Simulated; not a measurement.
The elements of this relaxed trial crystal are hidden behind letters.

```
lattice vectors (Å)
   5.3706    0.0000    0.0000
   0.0000    5.3706    0.0000
   0.0000    0.0000    5.3706
fractional positions
X 0.5000 0.0000 0.5000
X 0.5000 0.5000 0.0000
X 0.0000 0.5000 0.5000
Z 0.7479 0.2521 0.7479
Z 0.2521 0.2521 0.2521
Z 0.7479 0.7479 0.2521
Z 0.2521 0.7479 0.7479
Z 0.2521 0.7479 0.2521
Z 0.7479 0.7479 0.7479
Z 0.2521 0.2521 0.7479
Z 0.7479 0.2521 0.2521
Q 0.0000 0.0000 0.0000
```

Theory: DFT PBE, scalar-relativistic, plane waves, PAW. Cutoff 420 eV, Γ-centred 8×8×8 mesh (12-atom cell), Gaussian smearing of 0.10 eV, no spin polarisation.

| Item | Value |
| --- | --- |
| Space group | Pm-3m (No. 221) |
| Conventional cell | a = 5.371 Å |
| Volume per atom | 12.91 Å³ |
| Density | 4.93 g/cm³ |
| Energy over the elements | −0.46 eV/atom |
| Gap on the 8×8×8 mesh of the 12-atom cell | 0 eV (a metal) |

Energies are uncorrected and count from the elements' standard states at the same level.

Q: X is a d-block element of period 4, Z is a p-block element of period 3 and Q is a d-block element of period 4. Which elements are they?

A: X = Co, Z = Si, Q = Ni, so the formula is Co3Si8Ni. Density times volume gives a mean mass of 4.93 × 12.91/1.6605 = 38.3 u per atom, and this set has 38.3 u. Co is surrounded by 8 Si at 2.32 Å; around Si lie 3 Co at 2.32 Å, 1 Ni at 2.35 Å and 6 Si at 2.66–2.71 Å; Ni has 8 Si at 2.35 Å. Other sets within the hints have nearly the same mass, so mass alone doesn't settle it; this one was computed.

Trial moments died out on the coarse mesh, so the last step has no spin; another magnetic start might hold. A later test with randomly moved atoms came back to the same energy, though modes that don't fit the test's cell weren't probed.

Wall times with 12 atoms in the input, where recorded: PBE single point (2 runs), 2.4 to 8.2 s each; PBE cell relaxation, 17 s. They ran on 4 threads of Arm Neoverse V1. Launch command: `dft run input.yaml --threads 4 --pin off --max-ram 8192MiB --backend cpu --events-out ev --progress --plain --runs-dir out`. The times give a sense of scale, and aren't a controlled comparison. The hosts were shared with other jobs. The program was a development build.
